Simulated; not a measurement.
This log comes from an electronic-structure code, run on ZnSnO3, cubic perovskite. The geometry is the r2SCAN minimum.

Structure:
```xyz
5
Lattice="3.9732 0.0000 0.0000 0.0000 3.9732 0.0000 0.0000 0.0000 3.9732" Properties=species:S:1:pos:R:3 pbc="T T T"
Zn    0.0000    0.0000    0.0000
Sn    1.9866    1.9866    1.9866
O     1.9866    1.9866    0.0000
O     1.9866    0.0000    1.9866
O     0.0000    1.9866    1.9866
```

Abridged output:
```
scf.n_extra_bands = 5 over 22 filled bands (N_el = 44.0): the run solves 27 bands
Functional definition: r2SCAN
Crystal: 5 atoms, lattice volume = 62.721 Å³
Basis set: ecut = 500 eV, 1575 PW (Γ)
Bands: 27, of which v1, the nominal top of the filled ones, is band 22 counted from 1 (21 counted from 0)
Symmetry: 48 space group operations
Space group: Pm-3m (ITA 221)
k-points: 20 of 216
preconditioner: auto → Resta (q_TF=auto, 2.572 Å⁻¹)  ε∞=4.6  [σ=0.020 eV  ℏωp=31.1 eV]
SCF 1 converged in 8 iterations: F = -11067.342645 eV  dr2 = 1.32e-8
NSCF: frozen V_eff on 4 k-points
SCF converged after 8 iterations
Free energy (F): -11067.342645 eV
Internal energy: -11067.341932 eV  (E = F + TS)
E sigma→0 (E₀):  -11067.342289 eV
Entropy (-TS):   -0.000713 eV (-0.143 meV/atom)
Fermi energy:    7.909970 eV
--- Forces (eV/Å), atoms counted from 1 ---
  atom   1  Zn      0.00000      0.00000      0.00000
  atom   2  Sn      0.00000      0.00000      0.00000
  atom   3  O       0.00000      0.00000      0.00000
  atom   4  O       0.00000      0.00000      0.00000
  atom   5  O       0.00000      0.00000      0.00000
--- Stress (GPa, compression-positive) ---
       -0.023921       0.000000       0.000000
        0.000000      -0.023921       0.000000
        0.000000       0.000000      -0.023921
  P = ⅓ Tr σ = -0.0239 GPa (-0.239 kbar)
--- Band table (eV; the first three rows and the last of 20) ---
  k-point 0: bands = […, 6.5653, 6.5653, 6.5653, 6.7112, 6.7112, 6.7112, 7.3073, 11.2835, 17.7409, 17.7409, …]
  k-point 1: bands = […, 5.6143, 6.5085, 6.5085, 6.6427, 6.7075, 6.7075, 8.3117, 12.0575, 16.2864, 17.4004, …]
  k-point 2: bands = […, 4.5514, 6.3029, 6.3029, 6.5125, 6.7676, 6.7676, 9.6541, 13.5644, 14.7725, 16.8449, …]
  k-point 19: bands = […, 4.2437, 7.2905, 7.2905, 7.8489, 7.8489, 7.8489, 8.1712, 16.7190, 16.7190, 16.7190, …]
```

Levels at the listed points, from bands.tsv (eV from the Fermi energy, bands near the gap, counted from 0):
```tsv
# k_distance	band_17	band_18	band_19	band_20	band_21	band_22	band_23	band_24	band_25
# fermi_ev = 7.909970
# [0, 0, 0] at k_distance = 0.000000
# [0, 0.5, 0] at k_distance = 0.790703
# [0.5, 0.5, 0] at k_distance = 1.581405
# [0.5, 0.5, 0.5] at k_distance = 2.372108
# levels_relative_to = fermi_ev
0.000	-1.345	-1.345	-1.199	-1.199	-1.199	-0.603	3.374	9.831	9.831
0.791	-1.733	-1.733	-1.459	-1.105	-1.105	2.596	5.260	7.459	8.700
1.581	-2.500	-1.427	-1.427	-0.635	-0.053	2.585	7.132	7.132	7.601
2.372	-0.619	-0.619	-0.061	-0.061	-0.061	0.261	8.809	8.809	8.809
```
In order the rows are Γ, X, M, R.

Question: Write the input file that gave this output.

Answer:
```yaml
crystal:
  # lattice and atoms as above
kpoints:
  mp_grid: { grid: [6, 6, 6] }
  band_path:
    path: [[0.0, 0.0, 0.0], [0.0, 0.5, 0.0], [0.5, 0.5, 0.0], [0.5, 0.5, 0.5]]
    npoints: 1
hamiltonian:
  xc: r2scan
scf:
  occupations: { method: fermi_dirac, width: 0.02 }
  n_extra_bands: 5
output:
  forces: true
  stress: true
  eigenvalues: true
```
A single point prints forces and stress when the output block asks for them. Not every key shows in the log; this is the file that was used.

r2SCAN gives no gap: the lowest nominally empty band dips 0.55 eV below the top of the last filled one (its bottom at Γ, the top at M), so the cell is a metal or semimetal at this level.

Run as `dft run input.yaml --threads 2 --pin off --max-ram 29491MiB --backend cpu --events-out ev --progress --plain --runs-dir out`. It took 4.6 s on 2 threads of AMD EPYC 7R13 Processor (Zen 3), with other jobs on the host, load about 1.3 per core; peak host memory 0.61 GiB.

(Calculated; spin-unpolarised; the phase may be known or hypothetical.)

No spin-orbit coupling is included; it can move band edges with weight on the heavy atoms by tenths of an eV.

Where bands overlap, v1 and c1 are numbered by the electron count and aren't everywhere filled or empty.
